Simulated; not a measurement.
# Kick test of a cell of Mg₃GeN

The structure comes from a generated guess, relaxed at this level; another structure or a mixture of phases may lie lower.

The calculation used an electronic-structure code, DFT PBE, scalar-relativistic, plane waves, PAW. Settings: cutoff 420 eV, Γ-centred mesh 10×10×10 on the computed 5-atom cell, Gaussian smearing of 0.10 eV; no spin polarisation.

The cell below (5 atoms, space group Pm-3m (No. 221)) is relaxed within its symmetry.

```cif
data_structure
_symmetry_space_group_name_H-M 'P 1'
_symmetry_Int_Tables_number 1
_cell_length_a 4.2764
_cell_length_b 4.2764
_cell_length_c 4.2764
_cell_angle_alpha 90.000
_cell_angle_beta 90.000
_cell_angle_gamma 90.000
_cell_volume 78.21
loop_
_atom_site_label
_atom_site_type_symbol
_atom_site_fract_x
_atom_site_fract_y
_atom_site_fract_z
_atom_site_occupancy
Mg1 Mg 0.50000 0.00000 0.00000 1
Mg2 Mg 0.00000 0.50000 0.00000 1
Mg3 Mg 0.00000 0.00000 0.50000 1
Ge1 Ge 0.50000 0.50000 0.50000 1
N1 N 0.00000 0.00000 0.00000 1
```

For the test a repeat of it with 10 atoms (edges 4.28, 4.28, 8.55 Å) was strained at random (σ = 1.5 % a component), the atoms were moved at random (σ = 0.15 Å), and all was relaxed again on a coarse 6×6×4 mesh (in the run’s order of axes) with 0.20 eV smearing, with no symmetry imposed.

The cell is a metal run without spin; a magnetic state may lie lower.

Problem. What happens?

Solution. It returns, within 1 meV/atom of the unmoved cell on that mesh and with the same symmetry when read at 0.1 Å (Pmmm at 0.01 Å, so small strains and shifts remain). So it is stable against the distortions that fit this cell and that this random move excites. Modes that don't fit the cell aren't tested.

Wall times, where recorded: PBE single point (10 atoms), 15 s; PBE cell relaxation (2 runs, 5 to 10 atoms), 16 s to 6.6 min each. They ran on one thread of Intel Xeon Platinum 8259CL (Skylake/Cascade Lake). Launch command: `dft run input.yaml --threads 1 --pin off --max-ram 3072MiB --backend cpu --events-out ev --progress --plain --runs-dir out`. The times give a sense of scale, and aren't a controlled comparison. The hosts were shared, and the program was a development build.
